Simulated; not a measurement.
# What a trial cell of SnH4 relaxes into

Level of theory: DFT PBE, scalar-relativistic, plane waves, PAW. Cutoff 420 eV, Γ-centred k mesh, Gaussian smearing, no spin polarisation in the final step.

A relaxed cell is given with its space group left out.

```
CELL_PARAMETERS angstrom
-1.97665 1.97665 2.92552
1.97665 -1.97665 2.92552
1.97665 1.97665 -2.92552
ATOMIC_POSITIONS crystal
Sn 0.00000 0.00000 0.00000
H 0.75000 0.25000 0.50000
H 0.25000 0.75000 0.50000
H 0.43477 0.43477 0.00000
H 0.56523 0.56523 0.00000
```

Energies over the elements count from the elements' standard structures at the same level (H₂ as a molecule), with no empirical corrections.

Q: What space group does it have?

A: I4/mmm (No. 139). Conventional cell: a = 3.953 Å, c = 5.851 Å. Sn has 10 H at 2.46–2.54 Å and 8 H at 2.82 Å; around H on Wyckoff site d (2 atoms of the primitive cell) lie 4 H at 2.25 Å and 4 Sn at 2.46 Å (next H at 2.70 Å); around H on Wyckoff site e (2 atoms of the primitive cell) lie 1 H at 0.76 Å.

Q: What is its formation energy per atom?

A: 0.45 eV/atom.

Q: Is it a metal?

A: Yes, bands cross the Fermi level on the 14×14×14 mesh.

The final run used a 14×14×14 mesh on its 5-atom cell and 0.10 eV smearing. The k mesh leaves about 4 meV/atom of noise in metals. Weakly bound directions are ill-defined at this level, which has no dispersion term. The cell came from a trial start, so SnH4 may not exist in this structure.

Cost: 3 runs of about 1.2 core-minutes in all, on Arm Neoverse V2 (shared hosts).